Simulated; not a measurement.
Level of theory: DFT PBE, scalar-relativistic, plane waves, PAW. Settings: cutoff 420 eV, Γ-centred meshes spaced at most about 0.3 Å⁻¹, and about 0.25 Å⁻¹ or finer for metals (2π included), Gaussian smearing. No spin polarisation.

These are static total energies at zero pressure.

Two relaxed structures of Si5N:

A.

```
Si N
1.0
     5.76693    0.00000    0.00000
     0.39392    5.91798    0.00000
     0.85792    2.12003    5.82740
Si N
10 2
Direct
  0.89608 0.92793 0.99909
  0.39398 0.91379 0.01639
  0.94528 0.30375 0.37330
  0.35312 0.24589 0.39941
  0.45992 0.31220 0.00886
  0.87963 0.33279 0.98733
  0.68501 0.98955 0.56120
  0.20028 0.59391 0.78561
  0.79416 0.69030 0.38792
  0.38933 0.63591 0.40505
  0.66698 0.87393 0.86184
  0.16956 0.84672 0.88065
```

B.

```
Si N
1.0
     3.62371   -3.09729    0.00000
     3.62371    3.09729    0.00000
    -0.32309    0.00000    4.46572
Si N
5 1
Direct
  0.45283 0.97033 0.07004
  0.97033 0.45283 0.07004
  0.16193 0.78364 0.39485
  0.78364 0.16193 0.39485
  0.50858 0.50858 0.75002
  0.28361 0.28361 0.89655
```

Task: Which form is favoured at zero pressure, and by what margin per atom?

Result: A is lower, by 134 meV/atom. A has space group P1 (No. 1), 16.6 Å³/atom and a gap of 0.59 eV on its mesh; B has space group Cm (No. 8), 16.7 Å³/atom and no gap. Counting Si atoms around N (those within 1.25 times the shortest such distance or 1.15 times the sum of covalent radii, 1.27 where that leaves under three), A and B both have N 3. A and B both hold Si–Si bonds in all directions. Origin: A, invented, then shaken at random and relaxed again; B, invented.

Kohn–Sham gaps at this level usually fall short of measured ones. Cells relaxed within their symmetry can be saddle points.
